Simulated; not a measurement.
Computed with DFT PBE, scalar-relativistic, plane waves, PAW. All cells share a 420 eV cutoff and Γ-centred k meshes spaced at most about 0.3 Å⁻¹ (about 0.25 or finer for metals, 2π included). Spin is collinear in cells that carry moments; the others ran without spin or lost their moments.

Temperature and zero-point effects are left out.

Question: Order these relaxed structures of PbAuCl3 by energy, lowest first, with the energy over the lowest of them.
A.
(no moments)
```xyz
5
Lattice="5.1382 0.0000 0.0000 0.0000 5.1382 0.0000 0.0000 0.0000 5.1382" Properties=species:S:1:pos:R:3 pbc="T T T"
Pb    0.0000    0.0000    0.0000
Au    2.5691    2.5691    2.5691
Cl    2.5691    0.0000    2.5691
Cl    0.0000    2.5691    2.5691
Cl    2.5691    2.5691    0.0000
```

B.
(no moments)
```xyz
5
Lattice="3.4876 -4.2931 0.0000 3.4876 4.2931 0.0000 0.0000 0.0000 5.6171" Properties=species:S:1:pos:R:3 pbc="T T T"
Pb    0.0000    0.0000    0.0000
Au    3.4876    0.0000    2.8086
Cl    0.0000    0.0000    2.8086
Cl    1.7438    2.1466    0.0000
Cl    1.7438   -2.1466    0.0000
```

C.
(parallel moments up to 0.4 μB)
```xyz
5
Lattice="6.1011 0.0000 0.0000 -3.0506 5.2838 0.0000 0.0000 0.0000 5.3221" Properties=species:S:1:pos:R:3 pbc="T T T"
Pb    0.0000    0.0000    2.6610
Au    0.0000    0.0000    0.0000
Cl    3.0506    0.0000    0.0000
Cl   -1.5253    2.6419    0.0000
Cl    1.5253    2.6419    0.0000
```

D.
(no moments)
```xyz
5
Lattice="6.0494 0.0000 0.0000 -3.0247 5.2390 0.0000 0.0000 0.0000 5.4369" Properties=species:S:1:pos:R:3 pbc="T T T"
Pb    0.0000    0.0000    2.7184
Au    0.0000    0.0000    0.0000
Cl    3.0247    0.0000    2.7184
Cl   -1.5124    2.6195    2.7184
Cl    1.5124    2.6195    2.7184
```

Answer: A (0 meV/atom), B (108 meV/atom), D (328 meV/atom), C (580 meV/atom). Forms: A cubic perovskite type, Pm-3m; B Cmmm; D P6/mmm; C P6/mmm. Counting Cl atoms around Au and Pb (those within 1.25 times the shortest such distance or 1.15 times the sum of covalent radii; a plus sign parts nearer from farther groups; the shortest distance is added where it is long for a bond): A has Pb 12 from 3.6 Å, Au 6; B has Pb 6, Au 2+10 from 3.5 Å; D has Pb 6 from 3.0 Å, Au 12 from 4.1 Å; C has Pb 12 from 4.0 Å, Au 6 from 3.1 Å. All come from invented guesses.

These runs have no spin–orbit coupling, which can matter for Au and Pb. The magnetic state reached may not be the lowest. Cells relaxed within their symmetry can be saddle points. Some structure types and database cells were kept out of the candidates from the start, so a known form may be missing.
